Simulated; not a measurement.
**Polymorphs and borrowed structures of Cd₃HgSe₄**

Cd₃HgSe₄ was placed in 7 structures, borrowed from other compounds or built from prototypes, and relaxed with PBEsol and then r2SCAN+rVV10 in a plane-wave code, symmetry kept. Energies are static, from a final single point; gaps are the least over its mesh and special points. The cells were built from prototypes, so some may not be known phases; spin polarisation is off.

```json
{"start": "Na3PSe4 type (No. 217)", "ends in": "I-43m", "volume (Å³/atom)": "22.43", "energy, r2SCAN+rVV10 (meV/atom)": "341", "gap, r2SCAN+rVV10 (eV)": "metal", "shaken (PBEsol)": "falls 242 meV"}
{"start": "Li3SbS4 type (No. 121)", "ends in": "I-42m", "volume (Å³/atom)": "28.54", "energy, r2SCAN+rVV10 (meV/atom)": "0", "gap, r2SCAN+rVV10 (eV)": "0.58", "shaken (PBEsol)": "returns (8 atoms)"}
{"start": "Li3VS4 type (No. 215)", "ends in": "P-43m", "volume (Å³/atom)": "28.69", "energy, r2SCAN+rVV10 (meV/atom)": "156", "gap, r2SCAN+rVV10 (eV)": "1.16", "shaken (PBEsol)": "returns (8 atoms)"}
{"start": "Ca3CdO4 type (No. 123)", "ends in": "P4/mmm", "volume (Å³/atom)": "22.78", "energy, r2SCAN+rVV10 (meV/atom)": "70", "gap, r2SCAN+rVV10 (eV)": "metal", "shaken (PBEsol)": "returns (8 atoms)"}
{"start": "Al3GaN4 type (No. 6)", "ends in": "Pm", "volume (Å³/atom)": "28.56", "energy, r2SCAN+rVV10 (meV/atom)": "1", "gap, r2SCAN+rVV10 (eV)": "0.57", "shaken (PBEsol)": "returns (8 atoms)"}
{"start": "Mg3NiO4 type (No. 221)", "ends in": "Pm-3m", "volume (Å³/atom)": "22.72", "energy, r2SCAN+rVV10 (meV/atom)": "65", "gap, r2SCAN+rVV10 (eV)": "metal", "shaken (PBEsol)": "returns (8 atoms)"}
{"start": "Ca3CdO4 type (No. 65)", "ends in": "Cmmm", "volume (Å³/atom)": "22.98", "energy, r2SCAN+rVV10 (meV/atom)": "70", "gap, r2SCAN+rVV10 (eV)": "metal", "shaken (PBEsol)": "undecided on its mesh"}
```
Energies count from the lowest cell; the last column tells what a randomly displaced small cell does when relaxed without symmetry, which tests only the distortions that fit it.

The two lowest cells, from Li3SbS4 type (No. 121) and Al3GaN4 type (No. 6), differ by 1 meV an atom, too little for a functional to decide. Other structures, not tried here, could lie lower.

The cells shaken are PBEsol's, whose volumes can differ from those tabled by ten per cent. The falls are PBEsol's, in meV an atom on the shaken cell's own mesh; a cell that falls isn't a minimum, and its place in the table may change once it distorts.

The cells in order of energy (the first three):
- Li3SbS4 type (No. 121): I-42m, 28.54 Å³ an atom. Cd has 4 Se at 2.64 Å; Hg has 4 Se at 2.66 Å; Se has 3 Cd at 2.64 Å and 1 Hg at 2.66 Å.
- Al3GaN4 type (No. 6): Pm, 28.56 Å³ an atom. Around Cd lie 4 Se at 2.64 Å; around Cd lie 4 Se at 2.64–2.65 Å; around Hg lie 4 Se at 2.66–2.67 Å; around Se lie 3 Cd at 2.64 Å and 1 Hg at 2.67 Å; around Se lie 4 Cd at 2.64 Å; around Se lie 2 Cd at 2.64–2.65 Å and 2 Hg at 2.66 Å; around Se lie 3 Cd at 2.64–2.65 Å and 1 Hg at 2.66 Å.
- Mg3NiO4 type (No. 221): Pm-3m, 22.72 Å³ an atom. Around Cd lie 6 Se at 2.83 Å; around Hg lie 6 Se at 2.83 Å; around Se lie 6 Cd at 2.83 Å; around Se lie 4 Cd at 2.83 Å and 2 Hg at 2.83 Å.

The lowest symmetric cell:
```xyz
8
Lattice="-3.0559 3.0559 6.1121 3.0559 -3.0559 6.1121 3.0559 3.0559 -6.1121" Properties=species:S:1:pos:R:3 pbc="T T T"
Cd    0.0000    0.0000    6.1121
Cd    0.0000    3.0559    3.0560
Cd    3.0559    0.0000    3.0560
Hg    0.0000    0.0000    0.0000
Se   -1.5177    1.5177    4.5744
Se    1.5177   -1.5177    4.5744
Se    1.5382    1.5382    1.5377
Se    1.5177    1.5177    7.6498
```

Spin-orbit coupling is left out; in compounds of Pb, Bi, Tl or Hg it can lower a gap by up to about 1 eV, split its edges or invert the bands.

Wall time of the runs with 8 atoms in the input: r2SCAN+rVV10 single point (7 runs), 19 to 69 s each; PBEsol relaxation (14 runs), 26 s to 4.6 min each; r2SCAN+rVV10 relaxation (7 runs), 46 s to 3.1 min each. They ran on 4 threads of various Arm Neoverse and Intel Xeon processors. Launch command: `dft run input.yaml --threads 4 --pin off --max-ram 4608MiB --backend cpu --events-out ev --progress --plain --runs-dir out`. The times give a sense of scale, and aren't a controlled comparison. The hosts were shared, and the program was a development build.
